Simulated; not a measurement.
PbFI (Janus 1T monolayer), relaxed with r2SCAN. The sheet's in-plane cell has a = 4.220 Å, b = 4.220 Å (γ = 120.0°), and its outermost atoms lie 2.76 Å apart along the normal. Pb has 3 F at 2.53 Å and 3 I at 3.20 Å; F has 3 Pb at 2.53 Å; I has 3 Pb at 3.20 Å.

```
Pb F I
1.0
     4.21981    0.00000    0.00000
    -2.10991    3.65446    0.00000
     0.00000    0.00000   29.60569
Pb F I
1 1 1
Direct
  0.00000 0.00000 0.31954
  0.33333 0.66667 0.34276
  0.66667 0.33333 0.24969
```
The sheet repeats along a and b alone.

The questions ask for values computed with a plane-wave code on this geometry. All values are calculated for a non-magnetic cell, which may be hypothetical.

Given (12×12×1 mesh): With LDA the gap is 2.89 eV and direct, at Γ.

(1) How does the gap change from LDA to r2SCANh (6×6×1)?

(2) How does the gap change from LDA to PBE0 (6×6×1)?

(3) Order these levels by the gap that they give, smallest first.
A. PBE
B. r2SCAN
C. Hartree-Fock
D. PBE0
E. LDA
F. r2SCANh
G. HSE06

Answers

(1) The r2SCANh gap is direct at Γ: 4.01 eV. The gap differs by +1.12 eV from LDA's.

(2) The PBE0 gap is direct at Γ: 4.56 eV. The gap differs by +1.67 eV from LDA's.

(3) E (2.89 eV), A (3.02 eV), B (3.47 eV), G (3.87 eV), F (4.01 eV), D (4.56 eV), C (8.42 eV).

Spin-orbit coupling is left out; in compounds of Pb, Bi, Tl or Hg it can lower a gap by up to about 1 eV, split its edges or invert the bands.

The meshes of the hybrids are coarse, so their gaps aren't converged to the digits shown.

Time and hardware: 9 timed runs behind this (inputs of 3 atoms) took 7.5 s to 5.6 min of wall time each (median 60 s), on 4 threads of Arm Neoverse V2. For example: LDA single point, 7.5 s; PBE band structure, 10 s; r2SCAN relaxation, 32 s; PBE relaxation, 60 s; HSE06 single point, 3.5 min; r2SCANh single point, 5.6 min. The times give a sense of scale, and aren't a controlled comparison. The hosts were shared, and the program was a development build.
